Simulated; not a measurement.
# What relativity does to LuC$_{2}$

```
Lu C
1.0
    -1.78535    1.78535    3.02198
     1.78535   -1.78535    3.02198
     1.78535    1.78535   -3.02198
Lu C
1 2
Direct
  0.00000 0.00000 0.00000
  0.60807 0.60807 0.00000
  0.39193 0.39193 0.00000
```

The cell comes from a relaxation on PAW files under the same functional, begun from a database entry that needn't be the ground state.

All-electron LAPW under PBE, with a Γ-centred 14×14×14 k mesh, Fermi–Dirac smearing of 0.05 eV, no spin polarisation. The basis error target is 0.5 meV/atom. The same cell is solved at each level of relativity (Schrödinger's equation, the scalar-relativistic one), and each level may then relax the cell.

The elements are taken as C graphite, Lu hcp, each relaxed on PAW files under the same functional and computed by the same method as the compound; zero-point and thermal terms are left out. PBE lacks dispersion, which leaves layered or molecular solids underbound, be they references or the compound itself. Formation energies keep the scalar-relativistic cells of compound and elements, so at the other levels neither side is at rest.

Spin–orbit coupling wasn't run.

| level | P at the cell (GPa) | gap (eV) | ΔE(formation) at the fixed cells (eV/atom) | relaxed V (Å³/atom) |
| --- | --- | --- | --- | --- |
| scalar-relativistic | 0.00 | 0.00 | -0.145 | 12.85 |
| non-relativistic | ? | 0.00 | -0.214 | – |

Task: What belongs in the row "non-relativistic", column "P at the cell (GPa)"?

Result: 7.14.

Timing: 3 timed runs behind this (inputs of 3 atoms) took 5 to 10 min of wall time each, on one thread of Arm Neoverse V1. Launch command: `dft run input.yaml --threads 1 --pin off --max-ram 3072MiB --backend cpu --events-out ev --progress --plain --runs-dir out`. The hosts were shared with other jobs. The program was a development build.
